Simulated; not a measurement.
# TePt (F-43m): reference runs

Aim: a first look at TePt with PBE, on the cell as given.

Program: an electronic-structure code. These are calculated values, not measurements. Logs are shortened: lines on timing, memory, paths and dates and some standing lists are left out, and cuts for length are marked.

## (1) The structure

Symmetry: F-43m, No. 216, cubic system. The conventional cell has a = 6.490 Å, b = 6.490 Å, c = 6.490 Å, α = 90.00°, β = 90.00°, γ = 90.00°. Pt (site symmetry -43m) has 4 Te at 2.81 Å as nearest neighbours. Te (site symmetry -43m) has 4 Pt at 2.81 Å as nearest neighbours.

Measurements of this composition are mostly on another form, of space group No. 166.

## (2) Single point, PBE

The input, input.yaml:

```yaml
crystal:
  lattice:
    - [0.0, 3.24504255, 3.24504255]
    - [3.24504255, 0.0, 3.24504255]
    - [3.24504255, 3.24504255, 0.0]
  atoms:
    - { symbol: Pt, position: [0.0, 0.0, 0.0] }
    - { symbol: Te, position: [0.25, 0.25, 0.25] }
kpoints:
  mp_grid: { grid: [7, 7, 7] }
scf:
  occupations: { method: fermi_dirac, width: 0.05 }
hamiltonian:
  xc: pbe
  pseudopotentials: { kind: all_electron, lapw: { basis_error: 0.001 } }
output:
  forces: true
  stress: true
  eigenvalues: true
  populations: true
```

Potentials or basis: all-electron LAPW, scalar-relativistic.

Command:

```console
> dft run input.yaml --threads 1 --pin off --max-ram 3072MiB --backend cpu --events-out ev --progress --plain --runs-dir out
```

The program printed:

```text
Warning: RAYON_NUM_THREADS=1 ignored (pool sized by the plan → 1); use --threads N
Pt: projections on atomic orbitals take those of the free atom 1s2 2s2 2p6 3s2 3p6 3d10 4s2 4p6 4d10 4f14 5s2 5p6 5d9 6s1, of charge +0.00 (hamiltonian.pseudopotentials.projection_atoms)
Te: projections on atomic orbitals take those of the free atom 1s2 2s2 2p6 3s2 3p6 3d10 4s2 4p6 4d10 5s2 5p4, of charge +0.00 (hamiltonian.pseudopotentials.projection_atoms)
LAPW: plane waves up to 8.175 Å⁻¹, error target 1.0e-3 eV per atom; small_component_spin mean_spin; Te in spheres of 1.388 Å, 24 of its electrons in bands, Dirac shells []; Pt in spheres of 1.422 Å, 42 of its electrons in bands, Dirac shells [] (how accurate: hamiltonian.pseudopotentials.lapw.basis_error, Limitations)
Engine: dft, aarch64-unknown-linux-gnu
Pseudopotentials: kind: all_electron
Pseudopotential: Pt, LAPW, valence charge 42, lapw/all_electron/scalar/gaussian/Pt, Koelling and Harmon's equation, gaussian nucleus
Pseudopotential: Te, LAPW, valence charge 24, lapw/all_electron/scalar/gaussian/Te, Koelling and Harmon's equation, gaussian nucleus
Functional definition: PBE
  parameter kappa = 0.804
  parameter beta = 0.06672455060314922
  exchange = pbe_x(kappa = kappa, mu = beta*pi^2/3)
  correlation = pbe_c(beta = beta)
Crystal: 2 atoms, lattice volume = 68.343 Å³
Basis set: ecut = 254.62661379850047 eV, 609 PW (Γ), exchange–correlation at level 2
Bands: 40, of which v1, the nominal top of the filled ones, is band 33 counted from 1 (32 counted from 0)
Symmetry: 24 space group operations
Space group: F-43m (ITA 216), of the structure as read, at distance tolerance 4.1e-5 Å
k-points: 20 of 343 (time reversal used)
Non-local potential: Pt, projectors of the file, none
Non-local potential: Te, projectors of the file, none
Initial density: superposition of atomic densities (chi_scale 0.1, normalization cell, long waves kept (reshape's long-wave potential 0.00 eV rms))
Initial wavefunctions: plane waves of lowest kinetic energy (no species holds an atomic orbital)
Functional: x = pbe(κ = 0.804, μ = 0.2195149727645171), c = pbe(β = 0.06672455060314922)
iter 1 solved again at ethr=1.77e-4 eV; its pass at ethr=1.00e-1 eV (dr2=1.17e-1 eV) is discarded
SCF iter   1: F=—  HF=-685841.467623 eV  |F-HF|=—  |Δ(HF+E_count)|=         —  Δρ=1.59e-2  dr2=1.18e-1  ethr=1.77e-4  ⟨swp⟩=3.0  Hψ=5074  notcnv=0
preconditioner: auto → LDOS  [insulator: Δε(μ)=0.117 eV  Ē_g=9.593 eV  σ=0.050 eV  W_gap=0.51  n_scr=14 (ndim 8)  ℏωp=18.0 eV  f_vac=0.310  D(μ)=1.94/eV (n_scr^D=14)  ε∞_Penn≈4.5  β→1.0]
iter 2 solved again at ethr=3.74e-6 eV; its pass at ethr=1.77e-4 eV (dr2=2.47e-3 eV) is discarded
SCF iter   2: F=—  HF=-685841.352054 eV  |F-HF|=—  |Δ(HF+E_count)|=   1.16e-1  Δρ=2.74e-3  dr2=2.46e-3  ethr=3.74e-6  ⟨swp⟩=2.0  Hψ=4084  notcnv=0
SCF iter   3: F=—  HF=-685841.344610 eV  |F-HF|=—  |Δ(HF+E_count)|=   7.44e-3  Δρ=1.66e-3  dr2=1.64e-3  ethr=3.73e-6  ⟨swp⟩=3.0  Hψ=2618  notcnv=0
SCF iter   4: F=—  HF=-685841.336087 eV  |F-HF|=—  |Δ(HF+E_count)|=         —  Δρ=6.59e-4  dr2=2.79e-4  ethr=2.49e-6  ⟨swp⟩=2.0  Hψ=2320  notcnv=0
the basis was enlarged: its passes take 97.5 KiB over the memory plan, 1 of 1 planned eigensolver slots
SCF iter   5: F=—  HF=-685841.335725 eV  |F-HF|=—  |Δ(HF+E_count)|=   3.62e-4  Δρ=1.77e-4  dr2=2.24e-5  ethr=4.23e-7  ⟨swp⟩=2.0  Hψ=2321  notcnv=0
SCF iter   6: F=—  HF=-685841.335724 eV  |F-HF|=—  |Δ(HF+E_count)|=   9.62e-7  Δρ=3.48e-5  dr2=1.03e-6  ethr=3.39e-8  ⟨swp⟩=3.0  Hψ=2382  notcnv=0
SCF iter   7: F=—  HF=-685841.335724 eV  |F-HF|=—  |Δ(HF+E_count)|=   4.39e-7  Δρ=1.40e-5  dr2=1.25e-7  ethr=1.56e-9  ⟨swp⟩=3.0  Hψ=2452  notcnv=0
SCF iter   8: F=-685841.335724 eV  HF=-685841.335724 eV  |F-HF|=0.00e0  |Δ(HF+E_count)|=   1.81e-7  Δρ=1.54e-6  dr2=2.50e-9  ethr=1.89e-10  ⟨swp⟩=3.0  Hψ=2477  notcnv=0
SCF 1 converged in 8 iterations: F = -685841.335724 eV  dr2 = 2.50e-9
SCF converged after 8 iterations
Free energy (F): -685841.335724 eV
Harris-Foulkes:  -685841.335724 eV  (|F-HF|=0.00e0)
Internal energy: -685841.318573 eV  (E = F + TS)
E sigma→0 (E₀):  -685841.327149 eV
Entropy (-TS):   -0.017151 eV (-8.576 meV/atom)
Fermi energy:    9.965344 eV
--- Per-component energies (eV) ---
  E_band       = -5203.851084
  E_kinetic    = 764128.397606
  E_xc         = -14481.837492
  E_electrostatic = -1435487.878686  (all electrons and nuclei)
  E_smearing   = -0.017151  (= −TS)
  E_closure    = 0.000000  (closes the sum)
  E_atoms      = -685832.453619  (free atoms, spherical and without spin; not in F)
  Σ components = -685841.335724   (vs F -685841.335724, Δ=0.00e0)
  Basis errors (estimates in eV, not in F): energy 4.3e-4 per atom: plane waves 3.9e-4 (2.2e-4 summed), levels above the bands 2.3e-86, relativity 9.0e-8, radial functions 4.5e-5, core shells 4.4e-8; eigenvalues (radial functions only) 7.4e-7; not estimated: angular momenta, meshes, grids; target (lapw.basis_error) 1.0e-3; muffin-tin radii Te 1.388 Å, Pt 1.422 Å
--- Forces (eV/Å), atoms counted from 1 ---
  atom   1  Pt    -0.00000000     0.00000000     0.00000000
  atom   2  Te     0.00000000    -0.00000000     0.00000000
  max |Σ_I F_I| component: 9.25e-18 eV/Å
--- Stress (GPa, compression-positive) ---
      -10.490513       0.000000       0.000000
        0.000000     -10.490513      -0.000000
        0.000000      -0.000000     -10.490513
  P = ⅓ Tr σ = -10.4905 GPa (-104.905 kbar)
--- Band table (eV; the first three rows and the last of 20) ---
  k-point 0: bands = ["-292.3814", "-292.3814", "-292.3814", "-292.3497", "-292.3497", "-149.8979", "-99.9310", "-99.9310", "-99.9310", "-87.5610", "-56.1273", "-56.1046", "-56.1046", "-56.1046", "-56.0866", "-56.0866", "-56.0866", "-41.8006", "-41.8006", "-41.8006", "-27.2328", "-27.2328", "-27.2328", "-27.2290", "-27.2290", "-1.6689", "6.2341", "6.2341", "6.2341", "7.9369", "7.9369", "10.8548", "11.7185", "11.7185", "11.7185", "15.5006", "15.5006", "15.5006", "17.8346", "20.7415"]
  k-point 1: bands = ["-292.3814", "-292.3814", "-292.3814", "-292.3497", "-292.3497", "-149.8979", "-99.9310", "-99.9310", "-99.9310", "-87.5610", "-56.1273", "-56.1046", "-56.1046", "-56.1046", "-56.0866", "-56.0866", "-56.0866", "-41.8007", "-41.8006", "-41.8006", "-27.2329", "-27.2328", "-27.2328", "-27.2290", "-27.2290", "-1.5800", "6.0892", "6.2802", "6.2802", "7.9256", "7.9256", "10.1767", "11.4841", "11.4841", "12.0494", "15.3101", "15.7845", "15.7845", "18.8580", "19.8282"]
  k-point 2: bands = ["-292.3814", "-292.3814", "-292.3814", "-292.3497", "-292.3497", "-149.8979", "-99.9310", "-99.9310", "-99.9310", "-87.5610", "-56.1273", "-56.1046", "-56.1046", "-56.1046", "-56.0866", "-56.0866", "-56.0866", "-41.8009", "-41.8007", "-41.8007", "-27.2333", "-27.2327", "-27.2327", "-27.2289", "-27.2289", "-1.3670", "5.8093", "6.3780", "6.3780", "7.9324", "7.9324", "9.0357", "10.9981", "10.9981", "12.2473", "16.0881", "16.2269", "16.2269", "18.7017", "19.7654"]
  k-point 19: bands = ["-292.3814", "-292.3814", "-292.3814", "-292.3497", "-292.3497", "-149.8979", "-99.9310", "-99.9310", "-99.9310", "-87.5610", "-56.1273", "-56.1046", "-56.1046", "-56.1046", "-56.0866", "-56.0866", "-56.0866", "-41.8009", "-41.8009", "-41.8007", "-27.2336", "-27.2330", "-27.2327", "-27.2289", "-27.2287", "-0.9859", "5.6715", "6.2778", "6.8400", "7.7880", "8.0063", "8.4738", "8.6910", "9.6597", "14.2261", "15.4925", "16.7435", "17.6576", "19.7312", "21.0706"]
--- Löwdin populations: 2 sites ---
  site symbol       q [e]
     0     Pt     77.8596
     1     Te     51.9659
  spilling = 0.001342 (of n_electrons = 130.000000)
```

Run time: 21 s. Hardware: 1 thread of Arm Neoverse V2, shared host; peak memory 0.32 GiB.

What came out:

| Property | Result |
| --- | --- |
| Free energy | -685841.3357 eV |
| Pressure | -10.5 GPa |
| Band gap on the k mesh | none (metal or under the smearing width) |
